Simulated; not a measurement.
This run works on a generated trial structure, not on a known crystal.

Input and command of a plane-wave DFT calculation:

```yaml
crystal:
  lattice:
    - [5.7960163851, 0.0964749744, -0.0646643177]
    - [0.0943958284, 5.9687416075, -0.0320467604]
    - [-0.1486677219, -0.0827350344, 8.8932886969]
  atoms:
    - { symbol: Pd, position: [0.9838260028, 0.0265421025, 0.0057884024] }
    - { symbol: Pd, position: [0.5139829361, 0.4892958767, 0.016407205] }
    - { symbol: Pd, position: [1.000730497, 0.4966376415, 0.5177799958] }
    - { symbol: Pt, position: [0.5026394562, 1.0095662413, 0.4933903247] }
    - { symbol: Se, position: [0.1033674603, 0.0852595347, 0.4156278016] }
    - { symbol: Se, position: [0.3611951062, 0.8934039499, 0.9067106394] }
    - { symbol: Se, position: [0.6265293529, 0.3737602172, 0.571457508] }
    - { symbol: Se, position: [0.8995176781, 0.5957526923, 0.0664956658] }
    - { symbol: Se, position: [0.8925919857, 0.8665741158, 0.5908566436] }
    - { symbol: Se, position: [0.6123949143, 0.1251338525, 0.0824462408] }
    - { symbol: Se, position: [0.3759822954, 0.6362552309, 0.4358764709] }
    - { symbol: Se, position: [0.127242315, 0.4018185446, 0.897163102] }
basis:
  ecutwfc: 420
kpoints:
  mp_grid: { grid: [2, 2, 2] }
hamiltonian:
  xc: pbe
scf:
  occupations: { method: gaussian, width: 0.1 }
  lower_state_search: "off"
output:
  forces: true
  stress: true
  eigenvalues: true
relax:
  adjacent_minimum: "off"
  f_tol: 0.025
  max_steps: 60
  cell: { stress_tol: 0.25 }
```

```bash
dft run input.yaml --threads 4 --pin off --max-ram 8192MiB --backend cpu --events-out ev --progress --plain --runs-dir out
```

Processor: AMD EPYC (Zen 3), 4 threads, on a host shared with other jobs.

How long does it run, and how much memory does it take?

About 90 s, peak memory 1.2 GiB. It solves 120 bands at 8 k points (after reduction by symmetry) with about 6199 plane waves (on the last cell), in 69 SCF iterations over 8 ionic steps.
